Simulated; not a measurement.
A relaxation computed with an electronic-structure code, from input to last step.

```yaml
crystal:
  lattice:
    - [4.5350295825, 0.0, 0.0]
    - [0.0, 4.5350295825, 0.0]
    - [0.0, 0.0, 4.5350295825]
  atoms:
    - { symbol: Re, position: [0.5, 0.0, 0.0] }
    - { symbol: Re, position: [0.0, 0.5, 0.0] }
    - { symbol: Re, position: [0.0, 0.0, 0.5] }
    - { symbol: Bi, position: [0.0, 0.0, 0.0] }
basis:
  ecutwfc: 420
kpoints:
  mp_grid: { grid: [4, 4, 4] }
hamiltonian:
  xc: pbe
scf:
  occupations: { method: gaussian, width: 0.1 }
  lower_state_search: "off"
output:
  forces: true
  stress: true
  eigenvalues: true
relax:
  adjacent_minimum: "off"
  f_tol: 0.04
  max_steps: 70
  cell: { stress_tol: 0.4 }
```

```bash
dft run input.yaml --threads 1 --pin off --max-ram 2560MiB --backend cpu --events-out ev --progress --plain --runs-dir out
```

Level of theory: DFT PBE, scalar-relativistic, plane waves, PAW.

Of 8 frames 7 are shown, positions in Å and forces in eV/Å; the SCF threshold varies from step to step. Steps run on the plane waves of an earlier cell, with a Pulay correction in the pressure. The basis is chosen afresh for the last frame, the zero of the energies, and at times for earlier ones too; energy and pressure step there, also at an unchanged geometry. Here that happened at step 6 (-13 meV/atom, 0.6 GPa); the frames before carry an error of that size.

```xyz
4
Lattice="4.5350 0.0000 0.0000 0.0000 4.5350 0.0000 0.0000 0.0000 4.5350" Properties=species:S:1:pos:R:3:forces:R:3 pbc="T T T" step=1 free_energy_over_end_meV_per_atom=1098.12 pressure_GPa=55.29
Re    2.2675    0.0000    0.0000    0.0000    0.0000    0.0000
Re    0.0000    2.2675    0.0000    0.0000    0.0000    0.0000
Re    0.0000    0.0000    2.2675    0.0000    0.0000    0.0000
Bi    0.0000    0.0000    0.0000    0.0000    0.0000    0.0000
4
Lattice="4.7561 0.0000 0.0000 0.0000 4.7561 0.0000 0.0000 0.0000 4.7561" Properties=species:S:1:pos:R:3:forces:R:3 pbc="T T T" step=2 free_energy_over_end_meV_per_atom=287.70 pressure_GPa=21.37
Re    2.3781    0.0000    0.0000    0.0000    0.0000    0.0000
Re    0.0000    2.3781    0.0000    0.0000    0.0000    0.0000
Re    0.0000    0.0000    2.3781    0.0000    0.0000    0.0000
Bi    0.0000    0.0000    0.0000    0.0000    0.0000    0.0000
4
Lattice="4.9196 0.0000 0.0000 0.0000 4.9196 0.0000 0.0000 0.0000 4.9196" Properties=species:S:1:pos:R:3:forces:R:3 pbc="T T T" step=3 free_energy_over_end_meV_per_atom=50.19 pressure_GPa=6.59
Re    2.4598    0.0000    0.0000    0.0000    0.0000    0.0000
Re    0.0000    2.4598    0.0000    0.0000    0.0000    0.0000
Re    0.0000    0.0000    2.4598    0.0000    0.0000    0.0000
Bi    0.0000    0.0000    0.0000    0.0000    0.0000    0.0000
4
Lattice="5.0002 0.0000 0.0000 0.0000 5.0002 0.0000 0.0000 0.0000 5.0002" Properties=species:S:1:pos:R:3:forces:R:3 pbc="T T T" step=4 free_energy_over_end_meV_per_atom=15.00 pressure_GPa=1.39
Re    2.5001    0.0000    0.0000    0.0000    0.0000    0.0000
Re    0.0000    2.5001    0.0000    0.0000    0.0000    0.0000
Re    0.0000    0.0000    2.5001    0.0000    0.0000    0.0000
Bi    0.0000    0.0000    0.0000    0.0000    0.0000    0.0000
4
Lattice="5.0252 0.0000 0.0000 0.0000 5.0252 0.0000 0.0000 0.0000 5.0252" Properties=species:S:1:pos:R:3:forces:R:3 pbc="T T T" step=5 free_energy_over_end_meV_per_atom=13.25 pressure_GPa=-0.02
Re    2.5126    0.0000    0.0000    0.0000    0.0000    0.0000
Re    0.0000    2.5126    0.0000    0.0000    0.0000    0.0000
Re    0.0000    0.0000    2.5126    0.0000    0.0000    0.0000
Bi    0.0000    0.0000    0.0000    0.0000    0.0000    0.0000
4
Lattice="5.0252 0.0000 0.0000 0.0000 5.0252 0.0000 0.0000 0.0000 5.0252" Properties=species:S:1:pos:R:3:forces:R:3 pbc="T T T" step=6 free_energy_over_end_meV_per_atom=0.48 pressure_GPa=0.62
Re    2.5126    0.0000    0.0000    0.0000    0.0000    0.0000
Re    0.0000    2.5126    0.0000    0.0000    0.0000    0.0000
Re    0.0000    0.0000    2.5126    0.0000    0.0000    0.0000
Bi    0.0000    0.0000    0.0000    0.0000    0.0000    0.0000
4
Lattice="5.0367 0.0000 0.0000 0.0000 5.0367 0.0000 0.0000 0.0000 5.0367" Properties=species:S:1:pos:R:3:forces:R:3 pbc="T T T" step=8 free_energy_over_end_meV_per_atom=0.00 pressure_GPa=0.06
Re    2.5183    0.0000    0.0000    0.0000    0.0000    0.0000
Re    0.0000    2.5183    0.0000    0.0000    0.0000    0.0000
Re    0.0000    0.0000    2.5183    0.0000    0.0000    0.0000
Bi    0.0000    0.0000    0.0000    0.0000    0.0000    0.0000
```

The start puts this composition into another compound's structure type, which needn't suit it. The cell swells from 23.3 to 31.9 Å³ an atom, so the end can be far from any stable crystal. At the end the space group is Pm-3m (tolerance 0.05 Å).

The run took 16 s on 1 thread of Arm Neoverse V2 (shared host), peak memory 0.38 GiB.

The k mesh is coarse. Spin–orbit coupling is left out, which can shift energies with elements as heavy as these.